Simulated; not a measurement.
# Property card for C

Computed with DFT PBE, scalar-relativistic, plane waves, PAW.

Cutoff 420 eV; k points 18×18×18 on the computed 3-atom cell (Γ-centred); Gaussian smearing, width 0.10 eV; no spin polarisation.

The structure is relaxed at this level of theory with its symmetry kept, and needn't be the ground state of this composition.

Space group Fm-3m (No. 225), cubic, a = 4.341 Å. C on a site of symmetry m-3m has 8 C at 1.88 Å; C on a site of symmetry -43m has 4 C at 1.88 Å and 6 C at 2.17 Å.

- Volume per atom: 6.82 Å³
- Energy over the standard state (uncorrected): +3.891 eV/atom
- Kohn–Sham band gap: none (metal)
- Density of states at the Fermi level: 0.9 states/eV per cell
- Orbital (Löwdin) character within 0.5 eV of the Fermi level: C 2p 71 %, C 2s 26 %

Another cell of C relaxed alike, in P4/mmm, lies 1.29 eV/atom lower, so this cell isn't the stable form at this level.

The cell was found from a structure generator's guess, not taken from experiment. Löwdin shares on free-atom orbitals overweight diffuse shells.

Wall times, where recorded: PBE cell relaxation (2 runs), 9.8 to 14 s each; PBE single point (3 atoms), 17 s. They ran on one thread of Arm Neoverse V2. Each time covers all that its run computed. The hosts were shared, so the times are rough. The program was a development build.
